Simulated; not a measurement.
This run works on a generated trial structure, not on a known crystal.

Input and command of a plane-wave DFT calculation:

```yaml
crystal:
  lattice:
    - [4.0953211, 0.0, 0.0]
    - [-2.04766055, 3.54665211, 0.0]
    - [0.0, 0.0, 5.94533604]
  atoms:
    - { symbol: Yb, position: [0.0, 0.0, 0.00549206] }
    - { symbol: B, position: [0.79275069, 0.20724931, 0.70024707] }
    - { symbol: B, position: [0.79275069, 0.58550139, 0.70024707] }
    - { symbol: B, position: [0.41449861, 0.20724931, 0.70024707] }
    - { symbol: B, position: [0.20724931, 0.79275069, 0.70024707] }
    - { symbol: B, position: [0.20724931, 0.41449861, 0.70024707] }
    - { symbol: B, position: [0.58550139, 0.79275069, 0.70024707] }
basis:
  ecutwfc: 420
kpoints:
  mp_grid: { grid: [5, 5, 3] }
hamiltonian:
  xc: pbe
scf:
  occupations: { method: gaussian, width: 0.2 }
  lower_state_search: "off"
output:
  forces: true
  stress: true
  eigenvalues: true
relax:
  adjacent_minimum: "off"
  f_tol: 0.08
  max_steps: 16
  cell: { stress_tol: 0.8 }
```

```bash
dft run input.yaml --threads 1 --pin off --max-ram 2560MiB --backend cpu --events-out ev --progress --plain --runs-dir out
```

Processor: Arm Neoverse N1, 1 thread, on a host shared with other jobs.

**Question.** Estimate time, memory and problem size.

**Answer.** About 100 s, peak memory 0.35 GiB. It solves 28 bands at 10 k points (after reduction by symmetry) with about 1605 plane waves (on the last cell), in 147 SCF iterations over 14 ionic steps.
